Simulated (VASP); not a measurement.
A run of VASP 6.6.1:

The input INCAR:

```
  ALGO = Fast
  EDIFF = 1E-6
  ENCUT = 520
  GGA = PE
  ISIF = 2
  ISMEAR = -1
  ISPIN = 2
  LASPH = True
  LCHARG = False
  LMAXMIX = 4
  LORBIT = 11
  LREAL = False
  LWAVE = False
  MAGMOM = 1.5
  NBANDS = 16
  NELM = 150
  PREC = Accurate
  SIGMA = 0.15
```

The input KPOINTS:

```
k-points
0
Gamma
  14 14 14
```

The input POSCAR:

```
V
1.0
    2.4487986509      0.0000000000      0.0000000000
    0.0000000000      2.4487986509      0.0000000000
    0.0000000000      0.0000000000      2.4487986509
V
1
Direct
    0.0000000000      0.0000000000      0.0000000000
```

Potentials or basis: VASP PAW PBE potentials, release 64 (V_sv).

Launch:

```console
$ cat potpaw_PBE.64/V_sv/POTCAR > POTCAR
$ mpirun -np 1 vasp_std > vasp.out
```

Hardware: 1 thread of Intel(R) Xeon(R) Platinum 8375C CPU @ 2.90GHz (Ice Lake), with other jobs on the host.

Task: Estimate the wall time of this run.

Result: Run time: 52 s on 1 thread of Intel(R) Xeon(R) Platinum 8375C CPU @ 2.90GHz (Ice Lake), on a shared host, peak memory 0.15 GiB. Counts: scf iterations 14, k points 120.
